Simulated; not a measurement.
# BaCeO3 (perovskite): exact exchange against the cheap answer

One table from this session's results is given with a row withheld; the runs are named, their logs left out.

Program: an electronic-structure code. Level of theory: DFT at several levels, plane waves, PAW. These are calculated values, not measurements.

### The structure to begin with

It takes space group Pm-3m (No. 221, cubic). The conventional cell has a = 4.377 Å, b = 4.377 Å, c = 4.377 Å, α = 90.00°, β = 90.00°, γ = 90.00°. Ba (site symmetry m-3m) is surrounded by 12 O at 3.10 Å. Ce (site symmetry m-3m) is surrounded by 6 O at 2.19 Å. Around O (site symmetry 4/mmm) lie 2 Ce at 2.19 Å and 4 Ba at 3.10 Å.

As a file:

```xyz
5
Lattice="4.3770 0.0000 0.0000 0.0000 4.3770 0.0000 0.0000 0.0000 4.3770" Properties=species:S:1:pos:R:3 pbc="T T T"
Ba    0.0000    0.0000    0.0000
Ce    2.1885    2.1885    2.1885
O     0.0000    2.1885    2.1885
O     2.1885    2.1885    0.0000
O     2.1885    0.0000    2.1885
```

At PBE, an earlier run found 7.89 GPa for this cell of 16.771 Å³/atom (6×6×6 mesh), gap on the mesh 2.39 eV. The cell is compressed at this level.

All runs below keep this geometry.

Levels to run, all on a 4×4×4 mesh: PBE; PBE0 form (fraction 1/ε∞); B3LYP; PBE0 form (fraction 0.1). Hardware: 8 threads of Arm Neoverse V2, shared host.

Set-up of the first run:

The input, input.yaml:

```yaml
crystal:
  lattice:
    - [4.3769977271, 0.0, 0.0]
    - [0.0, 4.3769977271, 0.0]
    - [0.0, 0.0, 4.3769977271]
  atoms:
    - { symbol: Ba, position: [0.0, 0.0, 0.0] }
    - { symbol: Ce, position: [0.5, 0.5, 0.5] }
    - { symbol: O, position: [0.0, 0.5, 0.5] }
    - { symbol: O, position: [0.5, 0.5, 0.0] }
    - { symbol: O, position: [0.5, 0.0, 0.5] }
basis:
  ecutwfc: 420
  ecutrho_ratio: 4
kpoints:
  mp_grid: { grid: [4, 4, 4] }
hamiltonian:
  xc: pbe
scf:
  occupations: { method: gaussian, width: 0.05 }
output:
  forces: true
  stress: true
  eigenvalues: true
  populations: true
  hubbard: { sites: [{ species: Ce, l: f }] }
  write_density: true
  write_potential: true
  elf: true
  volumetric_format: npy
```

Started as:

```bash
$ dft run input.yaml --threads 8 --pin off --max-ram 12288MiB --backend cpu --events-out ev --progress --plain --runs-dir out
```

Among the steps run: PBE; PBE0 form (fraction 1/ε∞); B3LYP; PBE0 form (fraction 0.1).

One of the session's tables, all rows but one given; the rest of the session is left out.

| level | gap on the mesh (eV) | pressure (GPa) |
| --- | --- | --- |
| PBE | 2.39 | 7.9 |
| PBE0 form (fraction 1/ε∞) | 4.48 | 5.2 |
| B3LYP | ? | ? |
| PBE0 form (fraction 0.1) | 3.52 | 6.4 |

**Question.** Estimate the row for B3LYP.

**Answer.** gap on the mesh (eV): 4.60; pressure (GPa): 9.0. In the column «gap on the mesh (eV)» it is the highest.

Against 2.39 eV at PBE, the runs with exact exchange give 3.52 (PBE0 form (fraction 0.1)) to 4.60 eV (B3LYP). Gaps are over this coarse mesh alone, and total energies of different levels can't be compared. The program warned that the SCF threshold is loose for the stress of this hybrid run.

Limits of these values: Warnings in the runs' records: stress scf threshold loose, stress exchange threshold loose.

Time and hardware: 5 timed runs behind this (inputs of 5 atoms) took 0.6 to 16 s of wall time each (median 9 s), on 8 threads of Arm Neoverse V2. Of these: PBE single point (2 runs), 0.6 to 0.62 s each; B3LYP single point, 10 s. This isn't a like-for-like benchmark. The machines were shared, and the program was a development build.
